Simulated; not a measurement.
# RaS (WC type): other levels of theory at one geometry

Task: rerun one cell of RaS (WC type) with changes to the functional and spin–orbit coupling, and weigh what each level gives against its time. The cell was built by placing the elements on the sites of a structure type; the runs don't test whether it is the stable form.

Method: DFT at several levels, plane waves, PAW.

1 further run of the same task is left out (it didn't finish).

## 1. Starting point

Symmetry: P-6m2, No. 187, hexagonal system. Conventional cell: a = 4.494 Å, b = 4.494 Å, c = 4.087 Å, α = 90.00°, β = 90.00°, γ = 120.00°. Ra (site symmetry -6m2) has 6 S at 3.30 Å as nearest neighbours. S (site symmetry -6m2) is surrounded by 6 Ra at 3.30 Å.

Structure file:

```
CELL_PARAMETERS angstrom
4.49437 0.00000 0.00000
-2.24719 3.89224 0.00000
0.00000 0.00000 4.08741
ATOMIC_POSITIONS crystal
Ra 0.00000 0.00000 0.00000
S 0.66667 0.33333 0.50000
```

An earlier run at PBE left this cell at 35.751 Å³/atom and 0.00 GPa (6×6×6 mesh), mesh gap 2.03 eV.

Levels to run: PBE+SOC; r²SCAN; PBEsol; LDA. Hardware: 2 threads of an x86-64 CPU, shared host.

## 2. PBE+SOC

input.yaml

```yaml
crystal:
  lattice:
    - [4.4943745797, -1.0e-10, 0.0]
    - [-2.2471872897, 3.8922425602, 0.0]
    - [0.0, 0.0, 4.0874098362]
  atoms:
    - { symbol: Ra, position: [0.0, 0.0, 0.0] }
    - { symbol: S, position: [0.6666666667, 0.3333333333, 0.5] }
basis:
  ecutwfc: 600
  ecutrho_ratio: 5
kpoints:
  mp_grid: { grid: [6, 6, 6] }
hamiltonian:
  xc: pbe
scf:
  occupations: { method: gaussian, width: 0.05 }
output:
  forces: true
  stress: true
  eigenvalues: true
  populations: true
  dos: { projected: true, de: 0.02 }
magnetization:
  noncollinear: true
  spin_orbit: true
```

The program printed (excerpt; [...] marks lines left out):

```text
Warning: RAYON_NUM_THREADS=2 ignored (pool sized by the plan → 2); use --threads N
[...]
Pseudopotentials: kind: paw_fr
Pseudopotential: Ra, paw, valence charge 20, recommended cutoff 540 eV (normal), Ra.paw
Pseudopotential: S, paw_fr, valence charge 6, recommended cutoff 420 eV (normal), S.paw#standard-fr
Functional definition: PBE
[...]
non-collinear run that drives no moment, with spin-orbit: no starting moment large enough to seed its density (crystal.atoms[].spin), no starting occupations that ask for one, no magnetisation constraint and no magnetic field, so the semilocal B_xc is pinned to zero
Crystal: 2 atoms, lattice volume = 71.502 Å³
Basis set: ecut = 600 eV, 2351 PW (Γ), exchange–correlation on 90×90×80 points (8 copies of the dense FFT grid, shifted against one another)
Bands: 34, of which v1, the nominal top of the filled ones, is band 26 counted from 1 (25 counted from 0)
Symmetry: 12 space group operations + 12 with time reversal
Magnetic group: BNS 187.210 (UNI 1440), of the structure as read, at distance tolerance 4.2e-5 Å
k-points: 28 of 216 (time reversal used)
Projection manifold: j_resolved (fully-relativistic pseudo-atomic orbitals)
[...]
SCF iter   1: F=—  HF=-16268.777705 eV  |F-HF|=—  |Δ(HF+E_count)|=         —  Δρ=2.20e-2  dr2=5.87e-1  dr2_m=0.00e0 (ungated)  ethr=3.10e-3  |M|=0.00e0 ∫|m|=0.00e0 μB  |m|>n=0.0e0 m-floor=0.0e0 τ_xc=0.0e0  β_m=0.30  ⟨swp⟩=10.2  Hψ=5880  notcnv=0  defer=2
[...]
spin=Noncollinear: Resta preconditioning applied to the charge; magnetization (m_x, m_y, m_z) channels mix plain (no charge-response kernel on spin).
[...]
SCF iter   8: F=-16268.639510 eV  HF=-16268.639510 eV  |F-HF|=1.21e-8  |Δ(HF+E_count)|=   8.88e-7  Δρ=2.85e-6  dr2=8.08e-9  dr2_m=0.00e0 (ungated)  ethr=3.85e-10  |M|=0.00e0 ∫|m|=0.00e0 μB  |m|>n=0.0e0 m-floor=0.0e0 τ_xc=0.0e0  ⟨swp⟩=12.8  Hψ=5900  notcnv=0
[...]
SCF converged after 8 iterations
Magnetization: |M| = 0.0000 μB,  M = (+0.0000, +0.0000, +0.0000) μB
Absolute magnetization: 0.0000 μB (∫|m|)
  site 0: m = (+0.0000, +0.0000, +0.0000) μB, |m| = 0.0000 μB  (R = 1.36 Å)
  site 1: m = (+0.0000, +0.0000, +0.0000) μB, |m| = 0.0000 μB  (R = 1.36 Å)
Free energy (F): -16268.639510 eV
[...]
E sigma→0 (E₀):  -16268.639510 eV
Fermi energy:    8.523469 eV
[...]
--- Forces (eV/Å), atoms counted from 1 ---
  atom   1  Ra    -0.00000000    -0.00000000     0.00000000
  atom   2  S      0.00000000    -0.00000000     0.00000000
[...]
--- Stress (GPa, compression-positive) ---
       -0.161999       0.000000       0.000000
        0.000000      -0.161999       0.000000
        0.000000       0.000000      -0.054996
  P = ⅓ Tr σ = -0.1263 GPa (-1.263 kbar)
--- Band table (eV; the first three rows and the last of 28) ---
[...]
--- Löwdin populations: 2 sites ---
  site symbol       q [e]
     0     Ra     18.3955
     1      S      7.3254
  spilling = 0.010733 (of n_electrons = 26.000000)
```

Run time: 30 s. Hardware: 2 threads of an x86-64 CPU, shared host; peak memory 1.1 GiB.

This gives: volume 35.751 Å³/atom, pressure -0.13 GPa, mesh gap 2.01 eV.

Counts of states by energy window, in eV from the valence-band top:

```
from  to  total  S 3p  Ra 7s
  -7  -6   0.00  0.00   0.00
  -6  -5   0.00  0.00   0.00
  -5  -4   0.00  0.00   0.00
  -4  -3   0.00  0.00   0.00
  -3  -2   0.03  0.02   0.01
  -2  -1   2.61  2.18   0.24
  -1   0   3.36  3.10   0.02
   0   1   0.00  0.00   0.00
   1   2   0.00  0.00   0.00
   2   3   0.30  0.01   0.03
   3   4   1.83  0.08   0.42
```

Below -7 eV the file holds 3.3 more states, down to its end at -9 eV.

## 3. r²SCAN

Changes to input.yaml since step 2:

```diff
@@ -14,3 +14,3 @@
 hamiltonian:
-  xc: pbe
+  xc: r2scan
 scf:
@@ -22,5 +22 @@
   populations: true
-  dos: { projected: true, de: 0.02 }
-magnetization:
-  noncollinear: true
-  spin_orbit: true
```

The program printed (excerpt; [...] marks lines left out):

```text
Warning: RAYON_NUM_THREADS=2 ignored (pool sized by the plan → 2); use --threads N
[...]
Pseudopotentials: kind: paw
Pseudopotential: Ra, paw, valence charge 20, recommended cutoff 540 eV (normal), Ra.paw
Pseudopotential: S, paw, valence charge 6, recommended cutoff 500 eV (meta_gga), S.paw
Functional definition: r2SCAN
[...]
Crystal: 2 atoms, lattice volume = 71.502 Å³
Basis set: ecut = 600 eV, 2351 PW (Γ), exchange–correlation on 180×180×160 points (64 copies of the dense FFT grid, shifted against one another)
Bands: 17, of which v1, the nominal top of the filled ones, is band 13 counted from 1 (12 counted from 0)
Symmetry: 12 space group operations
Space group: P-6m2 (ITA 187), of the structure as read, at distance tolerance 4.2e-5 Å
k-points: 28 of 216 (time reversal used)
[...]
SCF converged after 7 iterations
Free energy (F): -16277.527189 eV
[...]
E sigma→0 (E₀):  -16277.527189 eV
Fermi energy:    8.540245 eV
[...]
--- Forces (eV/Å), atoms counted from 1 ---
  atom   1  Ra    -0.00000000     0.00000000     0.00000000
  atom   2  S      0.00000000     0.00000000     0.00000000
[...]
--- Stress (GPa, compression-positive) ---
       -0.180579       0.000000       0.000000
        0.000000      -0.180579       0.000000
        0.000000       0.000000       0.009883
  P = ⅓ Tr σ = -0.1171 GPa (-1.171 kbar)
--- Band table (eV; the first three rows and the last of 28) ---
  k-point 0: bands = ["-56.4455", "-56.4455", "-56.4341", "-56.4281", "-56.4281", "-21.9757", "-3.7489", "-3.1850", "-3.1850", "-3.0193", "6.5813", "6.5813", "7.3204", "9.7601", "10.4030", "13.5775", "13.5775"]
[...]
--- Löwdin populations: 2 sites ---
  site symbol       q [e]
     0     Ra     18.3760
     1      S      7.3626
  spilling = 0.010053 (of n_electrons = 26.000000)
```

Run time: 11 s. Hardware: 2 threads of an x86-64 CPU, shared host; peak memory 0.77 GiB.

In short: volume 35.751 Å³/atom, pressure -0.12 GPa, mesh gap 2.44 eV.

## 4. PBEsol

Changes to input.yaml since step 3:

```diff
@@ -14,3 +14,3 @@
 hamiltonian:
-  xc: r2scan
+  xc: pbesol
 scf:
```

The program printed (excerpt; [...] marks lines left out):

```text
Warning: RAYON_NUM_THREADS=2 ignored (pool sized by the plan → 2); use --threads N
[...]
Pseudopotentials: kind: paw
Pseudopotential: Ra, paw, valence charge 20, recommended cutoff 540 eV (normal), Ra.paw
Pseudopotential: S, paw, valence charge 6, recommended cutoff 420 eV (normal), S.paw
Functional definition: PBEsol
[...]
Crystal: 2 atoms, lattice volume = 71.502 Å³
Basis set: ecut = 600 eV, 2351 PW (Γ), exchange–correlation on 90×90×80 points (8 copies of the dense FFT grid, shifted against one another)
Bands: 17, of which v1, the nominal top of the filled ones, is band 13 counted from 1 (12 counted from 0)
Symmetry: 12 space group operations
Space group: P-6m2 (ITA 187), of the structure as read, at distance tolerance 4.2e-5 Å
k-points: 28 of 216 (time reversal used)
[...]
SCF converged after 7 iterations
Free energy (F): -16073.984664 eV
[...]
E sigma→0 (E₀):  -16073.984664 eV
Fermi energy:    8.350317 eV
[...]
--- Forces (eV/Å), atoms counted from 1 ---
  atom   1  Ra    -0.00000000     0.00000000     0.00000000
  atom   2  S      0.00000000     0.00000000     0.00000000
[...]
--- Stress (GPa, compression-positive) ---
       -1.742585       0.000000       0.000000
        0.000000      -1.742585       0.000000
        0.000000       0.000000      -2.003566
  P = ⅓ Tr σ = -1.8296 GPa (-18.296 kbar)
--- Band table (eV; the first three rows and the last of 28) ---
  k-point 0: bands = ["-55.0746", "-55.0746", "-55.0628", "-55.0585", "-55.0585", "-21.1693", "-3.2063", "-2.7474", "-2.7474", "-2.5864", "6.6654", "6.6654", "7.4076", "9.2931", "9.8448", "13.0573", "13.0573"]
[...]
--- Löwdin populations: 2 sites ---
  site symbol       q [e]
     0     Ra     18.4088
     1      S      7.3010
  spilling = 0.011162 (of n_electrons = 26.000000)
```

Wall time 6.3 s (2 threads of an x86-64 CPU, shared host); peak memory 0.48 GiB.

This gives: volume 35.751 Å³/atom, pressure -1.83 GPa, gap on the mesh 1.89 eV.

## 5. LDA

Changes to input.yaml since step 4:

```diff
@@ -14,3 +14,3 @@
 hamiltonian:
-  xc: pbesol
+  xc: lda
 scf:
```

The program printed (excerpt; [...] marks lines left out):

```text
Warning: RAYON_NUM_THREADS=2 ignored (pool sized by the plan → 2); use --threads N
[...]
Pseudopotentials: kind: paw
Pseudopotential: Ra, paw, valence charge 20, recommended cutoff 540 eV (normal), Ra.paw
Pseudopotential: S, paw, valence charge 6, recommended cutoff 420 eV (normal), S.paw
Functional definition: SPW92
[...]
Crystal: 2 atoms, lattice volume = 71.502 Å³
Basis set: ecut = 600 eV, 2351 PW (Γ)
Bands: 17, of which v1, the nominal top of the filled ones, is band 13 counted from 1 (12 counted from 0)
Symmetry: 12 space group operations
Space group: P-6m2 (ITA 187), of the structure as read, at distance tolerance 4.2e-5 Å
k-points: 28 of 216 (time reversal used)
[...]
SCF iter   1: F=—  HF=-15881.074989 eV  |F-HF|=—  |Δ(HF+E_count)|=         —  Δρ=2.41e-2  dr2=7.71e-1  ethr=3.10e-3  ⟨swp⟩=7.7  Hψ=3096  notcnv=0
[...]
SCF iter   7: F=-15880.780356 eV  HF=-15880.780356 eV  |F-HF|=2.33e-10  |Δ(HF+E_count)|=   1.18e-6  Δρ=5.07e-6  dr2=1.52e-8  ethr=3.85e-10  ⟨swp⟩=5.9  Hψ=2983  notcnv=0
[...]
SCF converged after 7 iterations
Free energy (F): -15880.780356 eV
[...]
E sigma→0 (E₀):  -15880.780356 eV
Fermi energy:    8.139208 eV
[...]
--- Forces (eV/Å), atoms counted from 1 ---
  atom   1  Ra    -0.00000000     0.00000000     0.00000000
  atom   2  S      0.00000000     0.00000000     0.00000000
[...]
--- Stress (GPa, compression-positive) ---
       -2.790408       0.000000       0.000000
        0.000000      -2.790408       0.000000
        0.000000       0.000000      -3.236298
  P = ⅓ Tr σ = -2.9390 GPa (-29.390 kbar)
--- Band table (eV; the first three rows and the last of 28) ---
  k-point 0: bands = ["-55.2305", "-55.2305", "-55.2179", "-55.2139", "-55.2139", "-21.4045", "-3.3284", "-2.9143", "-2.9143", "-2.7574", "6.5192", "6.5192", "7.2640", "9.0144", "9.6288", "12.8409", "12.8409"]
[...]
--- Löwdin populations: 2 sites ---
  site symbol       q [e]
     0     Ra     18.4162
     1      S      7.2900
  spilling = 0.011298 (of n_electrons = 26.000000)
```

Run time: 7.4 s. Hardware: 2 threads of an x86-64 CPU, shared host; peak memory 0.46 GiB.

In short: volume 35.751 Å³/atom, pressure -2.94 GPa, mesh gap 1.75 eV.

## 6. All levels side by side

| level | mesh | gap on the mesh (eV) | pressure (GPa) | time |
| --- | --- | --- | --- | --- |
| PBE | 6×6×6 | 2.03 | 0.0 | 38 s* |
| LDA | 6×6×6 | 1.75 | -2.9 | 7.4 s |
| PBEsol | 6×6×6 | 1.89 | -1.8 | 6.3 s |
| PBE+SOC | 6×6×6 | 2.01 | -0.1 | 30 s* |
| r²SCAN | 6×6×6 | 2.44 | -0.1 | 11 s |

Times are on 2 threads of an x86-64 CPU, shared host. * Includes bands or densities of states.

The pressure runs from -2.9 GPa (LDA) to 0.0 GPa (PBE); a negative pressure means that level wants a smaller cell, a positive one a larger cell. The gap is widest with r²SCAN (2.44 eV) and narrowest with LDA (1.75 eV). Spin–orbit coupling alone moves the gap by -0.01 eV. Total energies of different levels have different zeros and can't be compared.

These are semilocal Kohn-Sham gaps, which aren't the measured quantity. Such gaps usually fall short of the measured ones.
